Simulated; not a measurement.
A series in volume per atom on ScF₃

Density functional energy, stress (positive in compression), forces and moments (in spheres) of a cell at fixed atoms, energy at zero smearing over the elements' standard states in the same functional; plane waves with PAW datasets, Gamma-centred k mesh. The results are calculated, by an electronic-structure code.

Cell of the first row (space group Pm-3m, No. 221):
```
ScF3
1.0
      3.8937     0.0000     0.0000
      0.0000     3.8937     0.0000
      0.0000     0.0000     3.8937
Sc F
1 3
Direct
  0.50000 0.50000 0.50000
  0.00000 0.50000 0.50000
  0.50000 0.00000 0.50000
  0.50000 0.50000 0.00000
```

Settings of every row: functional PBE; dispersion none; spin none; wave cutoff 420 eV; k mesh 6x6x6; occupations gaussian; smearing width 0.02 eV.

Limits: the cell comes from a prototype or a list of computed structures and needn't be the stable phase.

Limits of some rows: xc potential rough in thin density (row 6).

| row | volume per atom (Å³) | pressure (GPa) | energy over elements (eV/atom) |
| --- | --- | --- | --- |
| 1 | 14.758 | 15.15 | -3.8831 |
| 2 | 15.261 | 10.39 | -3.9231 |
| 3 | 15.764 | 6.34 | -3.9492 |
| 4 | 16.267 | 2.91 | -3.9636 |
| 5 | 17.273 | ? | ? |
| 6 | 17.776 | -4.6 | -3.9528 |
| 7 | 18.447 | -6.93 | -3.9284 |

Question: what pressure and energy over elements should row 5 give?

Worked fit of pressure. Take u = (V_r/V)^(2/3) − 1 with V_r = 16.015 Å³ an atom, which is twice the finite (Eulerian) strain; such expansions in the strain, on which the Birch-Murnaghan equation of state is built, carry the rest volume and the bulk modulus. The shown rows have u = 0.05601, 0.03267, 0.01059, -0.01035, -0.06719, -0.08995. Least squares give pressure = 4.56 + 163.84 × u + 432 × u² + 340 × u³ GPa; a parabola predicts inner rows, each left out in turn, worse (root mean square 0.039 against 0.006 GPa). All shown rows lie on it to the printed digit. The pressure vanishes at u = -0.0302, or V = 16.77 Å³ an atom, and there the bulk modulus at fixed shape and fractions is B = −V dP/dV = (2/3)(1 + u) dP/du = 89.7 GPa. The withheld row has u = -0.04916, so the fit gives 4.56 + 163.84 × (-0.04916) + 432 × (-0.04916)² + 340 × (-0.04916)³ = -2.49 GPa.

The calculation gave -2.49 GPa. The fit meets it to the printed digit.

Worked fit of energy over elements. Take u = (V_r/V)^(2/3) − 1 with V_r = 16.015 Å³ an atom, which is twice the finite (Eulerian) strain; such expansions in the strain, on which the Birch-Murnaghan equation of state is built, carry the rest volume and the bulk modulus. The shown rows have u = 0.05601, 0.03267, 0.01059, -0.01035, -0.06719, -0.08995. Least squares give energy over elements = −3.95774 + 0.6849 × u + 11.44 × u² + 2.22 × u³ eV/atom; a parabola predicts inner rows, each left out in turn, worse (root mean square 0.00025 against 3e-05 eV/atom). All shown rows lie on it to the printed digit. Its lowest point lies at u = -0.0302, or V = 16.77 Å³ an atom, and the curvature there gives the bulk modulus at fixed shape and fractions, B = (4/9)(1 + u)² E″(u)/V = 89.8 GPa. The withheld row has u = -0.04916, so the fit gives −3.95774 + 0.6849 × (-0.04916) + 11.44 × (-0.04916)² + 2.22 × (-0.04916)³ = -3.9640 eV/atom.

The calculation gave -3.9639 eV/atom. The fit lies 0.0001 eV/atom (0.12 % of the column's range) below it, one unit of the last digit.

Run times: 7 timed runs behind this (PBE single point; inputs of 4 atoms) took 1.5 to 2.2 s of wall time each (median 1.6 s), on one thread of Arm Neoverse V1. Launch command: `dft run input.yaml --threads 1 --pin off --max-ram 2560MiB --backend cpu --events-out ev --progress --plain --runs-dir out`. The hosts were shared with other jobs. The program was a development build.
